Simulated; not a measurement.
CsLiCr₂Te₂S₃: which spin order is lowest?

These are results of DFT PBE, scalar-relativistic, plane waves, PAW, not measurements. All cells share a 420 eV cutoff and Γ-centred k meshes spaced about 0.3 Å⁻¹ or finer (0.25 for metals, 2π included). Collinear spin where magnetic atoms keep a moment.

The cell below was relaxed from parallel moments. Cell and atoms were then relaxed again from each of the other starts listed; signs follow the order of the atoms, and wave vectors are in units of this cell's reciprocal vectors.

```yaml
crystal:
  lattice:
    - [3.60358, 0.00000, 0.00000]
    - [-1.80179, 3.12079, 0.00000]
    - [0.00000, 0.00000, 19.06651]
  atoms:
    - { symbol: Cs, position: [0.00000, 0.00000, 0.37399] }
    - { symbol: Li, position: [0.66667, 0.33333, 0.01607] }
    - { symbol: Cr, position: [0.00000, 0.00000, 0.86637] }
    - { symbol: Cr, position: [0.33333, 0.66667, 0.16833] }
    - { symbol: Te, position: [0.33333, 0.66667, 0.53891] }
    - { symbol: Te, position: [0.66667, 0.33333, 0.77275] }
    - { symbol: S, position: [0.00000, 0.00000, 0.10030] }
    - { symbol: S, position: [0.33333, 0.66667, 0.92919] }
    - { symbol: S, position: [0.66667, 0.33333, 0.23408] }
```

A. parallel moments
B. no spin polarisation
C. opposed moments in the cell: · · ↑ ↓ · · · · ·

Problem. Rank the orders by energy.

Solution. A (ferromagnetic moments up to 2.7 μB) is level with C within the noise.

```csv
start,ends with,ΔE (meV/atom),largest site moment (μB),net moment (μB/atom),V (Å³/atom),gap on mesh (eV),group
A,ferromagnetic,0,2.74,0.64,23.82,0.00,P3m1
C,opposed,0,2.74,0.03,23.81,0.00,P3m1
B,no moments,228,0.00,0.00,21.91,0.00,P3m1
```

Only these collinear orders were computed.

For metals, differences of a few meV/atom aren't resolved. No dispersion correction is applied, so the spacing and binding between layers, chains or molecules are poorly described. These runs have no spin–orbit coupling, which can matter for Te. No Hubbard U is applied to the 3d shell of Cr.

Timing: 3 of the runs behind this (PBE cell relaxation; inputs of 9 atoms) needed 5 to 12 min of wall time each, on one thread of Intel Xeon Platinum 8488C (Sapphire Rapids). Launch command: `dft run input.yaml --threads 1 --pin off --max-ram 2816MiB --backend cpu --events-out ev --progress --plain --runs-dir out`. The hosts were shared with other jobs. The program was a development build.
